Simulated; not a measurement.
# Energy ranking of Zn5O2 structures

Method: DFT PBE, scalar-relativistic, plane waves, PAW. Settings: cutoff 420 eV, Γ-centred meshes spaced at most about 0.3 Å⁻¹, and about 0.25 Å⁻¹ or finer for metals (2π included), Gaussian smearing. No spin polarisation.

Energies over the elements count from the elements' standard structures at the same level (O₂ as a molecule), with no fitted energy shifts.

These are static total energies at zero pressure. Only the structures computed here compete, so a lower one can exist. Kohn–Sham gaps at this level usually fall short of measured ones.

Invented guesses were relaxed alike, and ends that match in structure were merged. ΔE counts from the first row. Coordination counts Zn atoms around O (those within 1.25 times the shortest such distance or 1.15 times the sum of covalent radii; a plus sign parts nearer from farther groups). The ends were matched against large subsets of the Crystallography Open Database and the Materials Project, so a missing match doesn't prove that a structure is unreported.

```json
{"#": "1", "reached from": "a cell proposed by chemical analogy", "type and space group": "P3m1 (No. 156)", "atoms": "7", "Å³/atom": "14.1", "coordination": "O 4", "ΔE (meV/atom)": "0", "gap on mesh (eV)": "0.00", "in databases": "no match"}
{"#": "2", "reached from": "a cell proposed by chemical analogy", "type and space group": "R-3m (No. 166)", "atoms": "7", "Å³/atom": "12.8", "coordination": "O 6", "ΔE (meV/atom)": "59", "gap on mesh (eV)": "0.00", "in databases": "no match"}
{"#": "3", "reached from": "a cell proposed by chemical analogy", "type and space group": "P-3m1 (No. 164)", "atoms": "7", "Å³/atom": "14.9", "coordination": "O 3+2", "ΔE (meV/atom)": "105", "gap on mesh (eV)": "0.00", "in databases": "no match"}
{"#": "4", "reached from": "Ga2Te5 type (I4/m), changed on relaxing", "type and space group": "I4/mmm (No. 139)", "atoms": "7", "Å³/atom": "23.0", "coordination": "O 4", "ΔE (meV/atom)": "138", "gap on mesh (eV)": "1.07", "in databases": "no match"}
```

The lowest: Space group P3m1 (No. 156), trigonal, a = 3.139 Å, c = 11.592 Å. Around Zn on its first site lie 3 O at 2.01 Å and 3 Zn at 2.80 Å; Zn on its second site has 4 O at 1.95–1.98 Å; Zn on its third site is surrounded by 1 O at 1.95 Å and 3 Zn at 2.61 Å; Zn on its fourth site is surrounded by 6 Zn at 2.69–2.80 Å and 6 Zn at 3.14 Å; O on its first site has 4 Zn at 1.95–2.01 Å; 2 more sites not described. Its energy over the elements is −0.69 eV/atom. It lies below the elements, which doesn't yet make it stable against other compounds or structures. An observed structure of this formula, if there is one, may be missing.

```cif
data_structure
_symmetry_space_group_name_H-M 'P 1'
_symmetry_Int_Tables_number 1
_cell_length_a 3.1395
_cell_length_b 3.1395
_cell_length_c 11.5916
_cell_angle_alpha 90.000
_cell_angle_beta 90.000
_cell_angle_gamma 120.000
_cell_volume 98.94
loop_
_atom_site_label
_atom_site_type_symbol
_atom_site_fract_x
_atom_site_fract_y
_atom_site_fract_z
_atom_site_occupancy
Zn1 Zn 0.33333 0.66667 0.48449 1
Zn2 Zn 0.00000 0.00000 0.24108 1
Zn3 Zn 0.66667 0.33333 0.00340 1
Zn4 Zn 0.66667 0.33333 0.66915 1
Zn5 Zn 0.33333 0.66667 0.84109 1
O1 O 0.00000 0.00000 0.40921 1
O2 O 0.66667 0.33333 0.17159 1
```

The second: Space group R-3m (No. 166), trigonal, a = 3.013 Å, c = 34.149 Å. Zn on a site of symmetry 3m is surrounded by 3 O at 2.19 Å and 3 Zn at 2.71 Å; Zn on a site of symmetry -3m is surrounded by 6 O at 2.15 Å; Zn on a second site of symmetry 3m has 6 Zn at 2.69–2.71 Å, 6 Zn at 3.01 Å and 1 O at 3.41 Å; O is surrounded by 6 Zn at 2.15–2.19 Å, 9 O at 3.01–3.06 Å and 1 Zn at 3.41 Å. Counting Zn atoms around O, the first has O 4 and the second has O 6. Cells relaxed within their symmetry can be saddle points.

```cif
data_structure
_symmetry_space_group_name_H-M 'P 1'
_symmetry_Int_Tables_number 1
_cell_length_a 11.5152
_cell_length_b 11.5152
_cell_length_c 11.5152
_cell_angle_alpha 15.034
_cell_angle_beta 15.034
_cell_angle_gamma 15.034
_cell_volume 89.49
loop_
_atom_site_label
_atom_site_type_symbol
_atom_site_fract_x
_atom_site_fract_y
_atom_site_fract_z
_atom_site_occupancy
Zn1 Zn 0.59088 0.59088 0.59088 1
Zn2 Zn 0.00000 0.00000 0.00000 1
Zn3 Zn 0.40912 0.40912 0.40912 1
Zn4 Zn 0.80329 0.80329 0.80329 1
Zn5 Zn 0.19671 0.19671 0.19671 1
O1 O 0.29644 0.29644 0.29644 1
O2 O 0.70356 0.70356 0.70356 1
```

Some types were kept out of the candidates beforehand, so the set may lack a known form.

The lowest structure is best read as an intergrowth of tetrahedral ZnO-like layers with metallic zinc layers, rather than as a uniform suboxide. Oxygen takes up only part of the zinc valence electrons; the rest probably fill Zn 4s–4p bands in the metallic layers, which can also screen the polar oxide faces. The second structure keeps this layering but has octahedral, rocksalt-like oxide, and lies 59 meV/atom higher. That order matches bulk ZnO, where partly covalent bonding favours fourfold coordination and the denser rocksalt form appears under pressure. Its smaller volume suggests that compression would narrow the difference here too.

Coordination alone doesn't set the ranking: the fourth structure also has fourfold oxygen, yet lies highest. Its open packing probably sacrifices metallic cohesion, while its gap suggests that the surplus electrons are localised in Zn–Zn bonds. The decisive test would be against a mixture of wurtzite ZnO and zinc metal, into which so zinc-rich a composition would be expected to separate.
